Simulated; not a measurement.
An input:

```yaml
crystal:
  lattice:
    - [-2.9307357973, 2.5265258498, 1.3041061106]
    - [2.5265258498, -2.9307357973, 1.3041061106]
    - [2.2229251724, 2.2229251724, -2.0444173697]
  atoms:
    - { symbol: Os, position: [0.9797746711, 0.0202253289, 0.0] }
    - { symbol: Os, position: [0.7702253289, 0.2297746711, 0.5] }
hamiltonian:
  xc: pbe
  pseudopotentials:
    kind: paw
    paw:
      Os: "pseudopotentials/Os.paw"
basis:
  ecutwfc: 420
  fft_grid_basis: typed
kpoints:
  mp_grid: { grid: [27, 27, 19], shift: [0, 0, 0] }
magnetization:
  spin_polarized: false
scf:
  occupations: { method: fermi_dirac, width: 0.1 }
output:
  stress: true
```

Output

```
Warning: 4 symmetry operations that the atoms keep within the bar at which the run's group was sought (crystal.symmetry.tolerance 1.0e-5, or twice it) were not taken beside the 4 unitary ones that the detection took (of a slab, those that keep its plane). If the more symmetric cell is meant, write the vectors of crystal.lattice to more decimals, or, with the positions in fractional coordinates, give it by lengths and angles (which lays the cell in the standard orientation, to which the deck's other Cartesian keys then refer), with the lengths that are meant to be equal typed equal, the angles likewise, and each angle that the symmetry fixes typed at its exact value (of a frozen-density pass: in the run whose state it reads). The detection then takes those 4 too, where the atoms keep them as a group. The lattice (crystal.lattice as typed, or as saved on a frozen-density pass laid at its state's geometry) misses each of them by more than the tolerance, the farthest off changing a squared length by the fraction 6.0e-5. The run does not impose them: its cell is that one, or, where this deck is also told that its lattice was moved onto its group, that cell laid onto the operations that were taken. If the cell is strained on purpose, what lies past the tolerance is rightly left out.
Engine: dft, x86_64-unknown-linux-gnu
Pseudopotentials: kind: paw
Pseudopotential: Os, paw, valence charge 16, recommended cutoff 420 eV (normal) 
Functional definition: PBE
  parameter kappa = 0.804
  parameter beta = 0.06672455060314922
  exchange = pbe_x(kappa = kappa, mu = beta*pi^2/3)
  correlation = pbe_c(beta = beta)
Crystal: 2 atoms, lattice volume = 27.131 Å³
Basis set: ecut = 420 eV, 525 PW (Γ)
Bands: 20, of which v1, the nominal top of the filled ones, is band 16 counted from 1 (15 counted from 0)
Symmetry: 4 space group operations
Space group: C2/c (ITA 15), of the structure as read, at distance tolerance 3.0e-5 Å
k-points: 3598 of 13851
Non-local potential: Os, projectors of the file, l = 0: 3, l = 1: 2, l = 2: 2, l = 3: 1
PAW form: soft (Blöchl's): semilocal exchange-correlation on the pseudo side does not see the compensation charge
PAW one-centre angular grid: Os, 590 points (default); XC on 64 Gauss nodes
Initial density: superposition of atomic densities (neutral atoms: chi_scale 0, normalization atom), corrected by the library's trained network
Initial wavefunctions: pseudopotential atomic-orbital guess
Functional: x = pbe(κ = 0.804, μ = 0.2195149727645171), c = pbe(β = 0.06672455060314922)
SCF iter   1: F=—  HF=-22767.755426 eV  |F-HF|=—  |Δ(HF+E_count)|=         —  Δρ=1.17e-2  dr2=1.23e-2  ethr=1.77e-3  ⟨swp⟩=5.0  Hψ=298512  notcnv=0
SCF iter   2: F=—  HF=-22767.756777 eV  |F-HF|=—  |Δ(HF+E_count)|=   1.35e-3  Δρ=6.75e-3  dr2=4.17e-3  ethr=3.83e-5  ⟨swp⟩=1.8  Hψ=112352  notcnv=0
SCF iter   3: F=—  HF=-22767.757668 eV  |F-HF|=—  |Δ(HF+E_count)|=   8.91e-4  Δρ=6.14e-4  dr2=2.36e-4  ethr=1.30e-5  ⟨swp⟩=2.1  Hψ=100290  notcnv=0
SCF iter   4: F=—  HF=-22767.757608 eV  |F-HF|=—  |Δ(HF+E_count)|=   5.99e-5  Δρ=2.64e-4  dr2=2.33e-5  ethr=7.38e-7  ⟨swp⟩=2.0  Hψ=101412  notcnv=0
SCF iter   5: F=—  HF=-22767.757601 eV  |F-HF|=—  |Δ(HF+E_count)|=   6.52e-6  Δρ=7.38e-5  dr2=4.31e-7  ethr=7.29e-8  ⟨swp⟩=2.0  Hψ=100957  notcnv=0
SCF iter   6: F=-22767.757602 eV  HF=-22767.757602 eV  |F-HF|=9.55e-9  |Δ(HF+E_count)|=   3.62e-7  Δρ=1.49e-5  dr2=4.16e-8  ethr=3.13e-10  ⟨swp⟩=4.1  Hψ=244661  notcnv=0
SCF 1 converged in 6 iterations: F = -22767.757602 eV  dr2 = 4.16e-8
SCF converged after 6 iterations
Free energy (F): -22767.757602 eV
Harris-Foulkes:  -22767.757602 eV  (|F-HF|=9.55e-9)
Internal energy: -22767.722880 eV  (E = F + TS)
E sigma→0 (E₀):  -22767.740241 eV
Entropy (-TS):   -0.034722 eV (-17.361 meV/atom)
Fermi energy:    26.944483 eV
--- Per-component energies (eV) ---
  E_band       = -105.395103
  E_kinetic    = 1135.278441
  E_local      = -1667.506863  (includes V_loc(G=0)·N_el)
  E_nonlocal   = -0.582969
  E_hartree    = 710.990144
  E_xc         = -536.997055
  E_vxc        = -572.949382  (∫ρ·V_xc dr)
  E_paw        = -18025.649577  (= ΣΔE_a)
  E_vpaw       = -421.611016  (= ΣTr[D̂ρ^β])
  E_aug_tail   = -0.000143  (compensation charges beyond the density's cutoff)
  E_ewald      = -4383.254857
  E_smearing   = -0.034722  (= −TS)
  E_closure    = 0.000000  (closes the sum)
  Σ components = -22767.757602   (vs F -22767.757602, Δ=0.00e0)
--- Stress (GPa, compression-positive) ---
       63.642380      -0.378141       1.586654
       -0.378141      63.642380       1.586654
        1.586654       1.586654      53.411855
  P = ⅓ Tr σ = 60.2322 GPa (602.322 kbar)
```

The PBE equation of state behind this (2 atoms in its input) took 2.4 min of wall time on one thread (processor not recorded). The program was a development build.
